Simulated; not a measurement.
These are results of DFT PBE, scalar-relativistic, plane waves, PAW, not measurements. Settings: cutoff 420 eV, Γ-centred meshes spaced at most about 0.3 Å⁻¹, and about 0.25 Å⁻¹ or finer for metals (2π included), Gaussian smearing. Cells run with spin keep no moment; the others have no spin polarisation.

Each guess is relaxed in cell and atoms at zero pressure, on a coarse mesh first where it starts far from rest and then on a converged one. The steps can't lower the symmetry of the start, but it can rise. Energies are static (0 K, no zero-point motion).

Two unrelaxed guesses for TaH3Br:

Guess 1.

```
CELL_PARAMETERS angstrom
4.07807 0.00000 0.00000
0.00000 4.07807 0.00000
0.00000 0.00000 4.07807
ATOMIC_POSITIONS crystal
Ta 0.00000 0.00000 0.00000
H 0.00000 0.50000 0.50000
H 0.50000 0.00000 0.50000
H 0.50000 0.50000 0.00000
Br 0.50000 0.50000 0.50000
```

Guess 2.

```
CELL_PARAMETERS angstrom
3.94686 0.00000 0.00000
0.00000 3.94686 0.00000
0.00000 0.00000 3.94686
ATOMIC_POSITIONS crystal
Ta 0.50000 0.50000 0.50000
H 0.50000 0.50000 0.00000
H 0.00000 0.50000 0.50000
H 0.50000 0.00000 0.50000
Br 0.00000 0.00000 0.00000
```

Question: Where do they end, and which end is lower?

Answer: Guess 2 ends lower, by 1.31 eV/atom. Guess 1: Pm-3m at 13.6 Å³/atom → Pm-3m (antiperovskite type) at 10.2 Å³/atom; Guess 2: Pm-3m at 12.3 Å³/atom → Pm-3m (antiperovskite type) at 11.0 Å³/atom. The shortest distance is 1.85 Å (H–Br) in the end of guess 1 and 1.90 Å (Ta–H) in the end of guess 2. End of guess 1. Conventional cell: a = 3.704 Å. Ta is surrounded by 12 H at 2.62 Å and 8 Br at 3.21 Å; around H lie 2 Br at 1.85 Å, 4 Ta at 2.62 Å and 8 H at 2.62 Å; Br has 6 H at 1.85 Å. End of guess 2. Conventional cell: a = 3.800 Å. Around Ta lie 6 H at 1.90 Å and 8 Br at 3.29 Å; H is surrounded by 2 Ta at 1.90 Å, 4 Br at 2.69 Å and 8 H at 2.69 Å; Br is surrounded by 12 H at 2.69 Å (long against covalent radii, as for large ions).

Ends held by symmetry can be saddle points. Neither end is the lowest form computed: that has space group P3m1 (No. 156) and lies 0.47 eV/atom below the better end. Even the lowest of the cells shown lies +0.40 eV/atom against the elements. These runs have no spin–orbit coupling, which can matter for Ta. With hydrogen, zero-point motion can shift such differences by 10 meV/atom or more. A magnetic state wasn't ruled out in cells without spin, among them Pm-3m at 11.0 Å³/atom. Some structure types and database cells were kept out of the candidates from the start, so a known form may be missing.
